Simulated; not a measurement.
**Forms of SnO₃: one energy to predict**

Method: DFT PBE, scalar-relativistic, plane waves, PAW. Settings: cutoff 420 eV, Γ-centred meshes spaced at most about 0.3 Å⁻¹, and about 0.25 Å⁻¹ or finer for metals (2π included), Gaussian smearing. No spin polarisation.

All energies are static (0 K, no zero-point motion). Rows are sorted by volume; energies count from the lowest form computed. Coordination counts O atoms around Sn (those within 1.25 times the shortest such distance or 1.15 times the sum of covalent radii; a plus sign parts nearer from farther groups; the shortest distance is added where it is long for a bond; a slash parts the counts of unlike sites). The table shows 5 of 8 forms computed.

```
row                     form    source  atoms        coordination  V (Å³/atom)  gap on mesh (eV)  ΔE (meV/atom)
  1  BiF3 (D0_3) type, Fm-3m  invented      4              Sn 8+6          9.8                 0              ?
  2                    Pm-3m  invented      4    Sn 12 from 2.4 Å         10.1                 0            684
  3                 P6_3/mmc  invented      8                Sn 6         11.0              0.42            493
  4                 P6_3/mmc  invented      8                Sn 5         11.6                 0              0
  5                    Pm-3m  invented      8  Sn 6/24 from 4.3 Å         27.6                 0            877
```

The cell of row 1:

```
Sn O
1.0
     0.00000    2.69753    2.69753
     2.69753    0.00000    2.69753
     2.69753    2.69753    0.00000
Sn O
1 3
Direct
  0.00000 0.00000 0.00000
  0.50000 0.50000 0.50000
  0.25000 0.25000 0.25000
  0.75000 0.75000 0.75000
```

**Question.** How far above the lowest form does the open row lie?

**Answer.** 0.46 eV/atom, which puts it above row 4 and below row 3. Counting O atoms around Sn, row 1 has Sn 8+6 and the lowest form (row 4) has Sn 5.

An observed structure of this formula, if there is one, may be missing.

No dispersion correction is applied, so the spacing and binding between layers, chains or molecules are poorly described (P6_3/mmc at 11.0 Å³/atom), and this can change margins and order among such cells. Kohn–Sham gaps at this level usually fall short of measured ones. Cells relaxed within their symmetry can be saddle points. Some candidate types were left out of the draw beforehand, so a known form may be missing.

The BiF3-type form is dense but unfavourable, lying 0.46 eV/atom above the five-coordinate form. Tin has only four valence electrons to give, too few to turn three oxygens into oxide ions, so a SnO₃ composition must either form O–O bonds or leave holes in the O 2p band. The BiF3-type cell rules out the first route: its shortest O–O separation equals its shortest Sn–O distance, far too long for a peroxide bond and also long for a Sn–O bond. Crowding many oxygens around a small Sn(IV) ion thus brings weak bonds and O–O repulsion without any compensating pairing. The lowest form probably gains from shorter, stronger Sn–O contacts, perhaps with some O–O bonding.

Low coordination alone does not set the order, since the six-coordinate form in row 3 lies slightly above the BiF3 type, a margin too narrow to carry weight. Nor does a gap mark the most favourable form here. The ranking does not show that any of these forms would resist decomposition into SnO₂ and oxygen.
